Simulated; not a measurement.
Notes on CuHF$_{2}$

```xyz
8
Lattice="5.0882 0.0000 0.0000 0.0000 4.4954 0.0000 0.0000 0.0000 3.0950" Properties=species:S:1:pos:R:3 pbc="T T T"
Cu    0.0000    1.1778    0.0000
Cu    2.5441    3.3176    1.5475
F     1.7554    2.2882    0.0000
F     4.2996    2.2072    1.5475
F     3.2361    0.0674    0.0000
F     0.6920    4.4280    1.5475
H     2.4067    0.9665    0.0000
H     4.9508    3.5289    1.5475
```

Single point with r2SCAN, with U = 6.29 eV and J = 0.73 eV on Cu d (all-electron-ortho-atomic projectors), collinear spin. Cutoff 500 eV, PAW datasets, 4×4×6 Γ-centred k mesh, fermi-dirac filling (width 0.1 eV).

The state carries no moments; the state need not be the lowest.

Contacts: F–H at 1.22 Å: least valence density 1.01 e/Å³ and ELF 0.84 there, a shared, covalent-like contact. Cu–F at 2.02 Å: least valence density 0.46 e/Å³ and ELF 0.09 there. These are pseudo-fields; inside the PAW spheres they differ from the all-electron ones.
Forces: The largest is on F5 (and as large on other atoms): 3.88 eV/Å, components (-2.46, 3.01, 0.00). It makes 3° with the line to a nearest neighbour, H7 at 1.22 Å, pointing towards it.
Charges: Bader charges in e: Cu +0.82, H +0.67, F -0.75. In the mean Cu gives up most and F takes most.
Electronic structure: The gap is 0.84 eV, direct at the points sampled.
Stress: The pressure is 8.7 GPa (compression positive), so with the atoms held at these fractions the cell would first expand; the forces are large, so a full relaxation may end otherwise. The principal stresses -3.0, 6.9, 22.1 GPa differ, so its shape would change too.
Band edges: Within 0.7 eV of the edges, the states project mainly on Cu d (81 %) and F p (17 %) below the gap and on Cu s (42 %), H s (25 %) and F s (17 %) above it.

Origin: a known structure type with other elements, at an estimated volume, so it need not be a known compound. Caveats: the input typed no starting moments; atoms or cell far from equilibrium.

The run behind this (8 atoms in its input) took 2 min of wall time on one thread (processor not recorded). The program was a development build.
